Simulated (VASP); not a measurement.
Write the native input for VASP 6.6.1 that does the following.

```
Task                   : relaxation of cell and atoms
Functional             : PBE
Potentials or basis    : VASP PAW PBE potentials, release 64 (Te, Pt)
Cutoff                 : 520 eV
k mesh                 : 10 × 10 × 10
Occupations            : gaussian, width 0.1 eV
Spin                   : no spin polarisation
Further INCAR settings : ALGO = Normal; EDIFF = 1e-07; IBRION = 2; POTIM = 0.3; EDIFFG = -0.005; NSW = 60; ISIF = 3
```

The structure of Te2Pt lies in POSCAR:

```
Te2Pt                                   
1.0
    2.0126424464      1.1619996516      6.1584181643
   -2.0126424464      1.1619996516      6.1584181643
    0.0000000000     -2.3239993132      6.1584181643
  Te              Pt            
     2     1
Direct
     0.2579454682567254    0.2579454682567254    0.2579454682567211
     0.7420545317432746    0.7420545317432746    0.7420545317432791
     0.0000000000000000    0.0000000000000000    0.0000000000000000
```

The cell was built by a generator and needn't be a form met in nature.

One way to write it, as run:

INCAR

```
PREC = Accurate ; ENCUT = 520
EDIFF = 1E-7 ; ISMEAR = 0
SIGMA = 0.1 ; LREAL = F
LASPH = T ; NELM = 120
ALGO = Normal ; ISIF = 3
LWAVE = F ; LCHARG = F
GGA = PE ; IBRION = 2
NSW = 60 ; EDIFFG = -0.005
POTIM = 0.3 ; KPAR = 8
```

KPOINTS

```
Automatic mesh
0
Gamma
  10 10 10
```

Potentials or basis: VASP PAW PBE potentials, release 64 (Te, Pt).

Launch:

```console
$ cat potpaw_PBE.64/Te/POTCAR potpaw_PBE.64/Pt/POTCAR > POTCAR
$ mpirun -np 8 vasp_std > vasp.out
```

Results of the run:

```yaml
Pressure_after_relaxing: 0.0 GPa
Band_gap_on_the_k_mesh: none (metal or under the smearing width)
```

Caveat: the relaxation stopped at its first step, so nothing moved.

Run time: 2 min on 8 MPI ranks on Intel(R) Xeon(R) Platinum 8375C CPU @ 2.90GHz (Ice Lake) (shared host), peak memory 0.45 GiB a rank.
